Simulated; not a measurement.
This input for fluorite-structured EuF₂ was spoiled on purpose:

```yaml
crystal:
  lattice:
    - [0.0, 2.9388882645, 2.9388882645]
    - [2.9388882645, 0.0, 2.9388882645]
    - [2.9388882645, 2.9388882645, 0.0]
  atoms:
    - { symbol: Eu, position: [0.0, 0.0, 0.0], spin: 7.0 }
    - { symbol: F, position: [0.25, 0.25, 0.25] }
    - { symbol: F, position: [0.75, 0.75, 0.75] }
basis:
  ecutwfc: "40 Ry/bohr"
  ecutrho_ratio: 4
kpoints:
  mp_grid: { grid: [10, 10, 10] }
hamiltonian:
  xc: pbe
scf:
  occupations: { method: gaussian, width: 0.05 }
  max_iter: 100
output:
  forces: true
  stress: true
magnetization:
  spin_polarized: true
```

Launched as:
```sh
dft run input.yaml --threads 2 --pin off --max-ram 2662MiB --backend cpu --events-out ev --progress --plain --runs-dir out
```

Question: What is wrong with it?

Answer: A cutoff in the wrong unit. Against the sound input: basis.ecutwfc: 420 → "40 Ry/bohr" (the cap on iterations is only a precaution).

What the program printed:

```
Error: YAML parse error: error: line 11 column 12: unknown unit factor `Ry/bohr`
  --> <input>:11:12
   |
```

The input was refused before any iteration. Run time: 0.05 s on 2 threads of AMD EPYC 7R43 64-Core Processor (Zen 3), with other jobs on the host, peak memory 0.026 GiB. The run before the change (PBE, 420 eV, 10×10×10 mesh) gave:

| run | P (GPa) | gap on the mesh (eV) | cell moment (μB) | largest force component (eV/Å) |
| --- | --- | --- | --- | --- |
| sound | 0.0 | metal | 7.00 | 0.000 |

The two runs also differ in their start: the sound one had the moments 7.43, 0.00, 0.00 μB typed, and went on from the state of an earlier run.

The start was a prototype's sites filled with these elements; the Crystallography Open Database holds the compound in this structure.

Of that run: Without a U or exact exchange the f states pile up at the Fermi level, so the metal found here may be the functional's error. The run wasn't fully tested for a lower electronic state.
